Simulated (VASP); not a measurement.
# BAs: GW0, energies updated in G on PBE, by spin-orbit coupling

BAs, F-43m (no. 216), 2 atoms in the cell.

| Spin-orbit coupling | Quasiparticle gap on the mesh (eV) | Gap of the starting point on the mesh (eV) | Quasiparticle gap at the zone centre (eV) | Starting gap at the zone centre (eV) | Correction of the gap between the band edges on the mesh (eV) | Time (s) |
|---|---|---|---|---|---|---|
| no | 1.83 | 1.24 | 4.10 | 3.23 | 0.60 | 6.9 |
| yes | 1.77 | 1.17 | 3.91 | 3.03 | 0.60 | 24 |

Limits: the gaps are those between levels on the mesh, so a band edge that lies off it isn't seen; an odd mesh misses the points of the zone boundary, where band edges often lie.

## Input of the first row

INCAR.step1:
```
SYSTEM = BAs
PREC = Accurate
ENCUT = 400
ISMEAR = 0
SIGMA = 0.05
LASPH = .TRUE.
LREAL = .FALSE.
GGA = PE
ALGO = Normal
EDIFF = 1E-8
NELM = 150
LWAVE = .TRUE.
LCHARG = .FALSE.
KPAR = 4
```

INCAR.step2, as INCAR.step1 but for:
```
- ALGO = Normal
- NELM = 150
+ ALGO = Exact
+ NELM = 1
+ ISTART = 1
+ NBANDS = 76
+ LOPTICS = .TRUE.
```

INCAR.step3:
```
SYSTEM = BAs
PREC = Accurate
ENCUT = 400
ISMEAR = 0
SIGMA = 0.05
LASPH = .TRUE.
LREAL = .FALSE.
GGA = PE
ALGO = EVGW0
NBANDS = 76
NBANDSGW = 8
ENCUTGW = 130
NOMEGA = 96
PRECFOCK = Fast
ISTART = 1
LWAVE = .FALSE.
LCHARG = .FALSE.
NELMGW = 3
OMEGAMAX = 20
KPAR = 4
```

KPOINTS:
```
k-points
0
Gamma
  3 3 3
```

POSCAR:
```
BAs
1.0
    0.0000000000      2.3885000000      2.3885000000
    2.3885000000      0.0000000000      2.3885000000
    2.3885000000      2.3885000000      0.0000000000
As B
1 1
Direct
    0.7500000000      0.7500000000      0.7500000000
    0.0000000000      0.0000000000      0.0000000000
```

Commands (each step's output is kept before the next begins):
```
cat potpaw_PBE.64/As_GW/POTCAR potpaw_PBE.64/B_GW/POTCAR > POTCAR
cp INCAR.step1 INCAR
mpirun -np 4 vasp_std > vasp.out
cp INCAR.step2 INCAR
mpirun -np 4 vasp_std > vasp.out
cp INCAR.step3 INCAR
mpirun -np 4 vasp_std > vasp.out
```

Changes of the last row against the first:
```
(step 1)
+ LSORBIT = True
+ GGA_COMPAT = False
+ MAGMOM = 0 0 0 0 0 0
(step 2)
- NBANDS = 76
+ LSORBIT = True
+ GGA_COMPAT = False
+ MAGMOM = 0 0 0 0 0 0
+ NBANDS = 152
(step 3)
- NBANDS = 76
- NBANDSGW = 8
+ LSORBIT = True
+ GGA_COMPAT = False
+ MAGMOM = 0 0 0 0 0 0
+ NBANDS = 152
+ NBANDSGW = 16
- mpirun -np 4 vasp_std > vasp.out
+ mpirun -np 4 vasp_ncl > vasp.out
```

VASP 6.6.1 took 6.9 s on 4 cores (Intel Xeon 6975P-C (Granite Rapids)), a shared host.
